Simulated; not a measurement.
Level of theory: DFT PBE, scalar-relativistic, plane waves, PAW. Settings: cutoff 420 eV, Γ-centred meshes spaced at most about 0.3 Å⁻¹ (2π included), Gaussian smearing. No spin polarisation.

These are static total energies at zero pressure.

Two forms of SnGe₃O₄ were relaxed alike.

A.

```
CELL_PARAMETERS angstrom
-2.60396 2.60396 4.75567
2.60396 -2.60396 4.75567
2.60396 2.60396 -4.75567
ATOMIC_POSITIONS crystal
Sn 0.37838 0.37838 0.00000
Ge 0.64029 0.14029 0.50000
Ge 0.14029 0.64029 0.50000
Ge 0.85344 0.85344 0.00000
O 0.50104 0.99277 0.00000
O 0.99277 0.50104 0.00000
O 0.50104 0.50104 0.50828
O 0.99277 0.99277 0.49173
```

B.

```
CELL_PARAMETERS angstrom
5.07667 0.00000 0.00000
-0.11955 5.66662 0.00000
-2.46371 -1.95124 5.52121
ATOMIC_POSITIONS crystal
Sn 0.40756 0.41341 0.74526
Ge 0.69009 0.08329 0.28061
Ge 0.09082 0.58938 0.28179
Ge 0.80822 0.90539 0.70846
O 0.91119 0.84787 0.42895
O 0.46419 0.66293 0.56207
O 0.01164 0.34621 0.42032
O 0.61629 0.15151 0.57254
```

**Question.** Which form is favoured at zero pressure, and by what margin per atom?

**Answer.** B is lower, by 101 meV/atom. A has space group I4mm (No. 107), 16.1 Å³/atom and a gap of 1.12 eV on its mesh; B has space group P1 (No. 1), 19.9 Å³/atom and a gap of 1.33 eV. Counting O atoms around Ge and Sn (those within 1.25 times the shortest such distance or 1.15 times the sum of covalent radii, 1.27 where that leaves under three), A has Sn 4, Ge 4 and B has Sn 3, Ge 3. In A, Sn has 4 O at 2.25 Å; Ge on a site of symmetry 2mm has 4 O at 2.10 Å; O has 3 Ge at 2.08–2.10 Å, 1 Sn at 2.25 Å and 4 O at 2.56–2.65 Å; 1 more site not described. In B, around Sn lie 3 O at 2.13–2.17 Å; Ge on its first site is surrounded by 3 O at 1.91–1.98 Å; around O on its first site lie 3 Ge at 1.94–1.98 Å; 5 more sites not described. Origin: A, invented; B, invented, then shaken at random and relaxed again. Shaken at random and relaxed again, A falls into B, 101 meV/atom lower, so it is a saddle point or a shallow minimum.

Weakly bound directions are ill-defined at this level, which has no dispersion term (I4mm, P1), and this can change margins and order among such cells. Kohn–Sham gaps at this level usually fall short of measured ones. Cells without such a test can be saddle points.
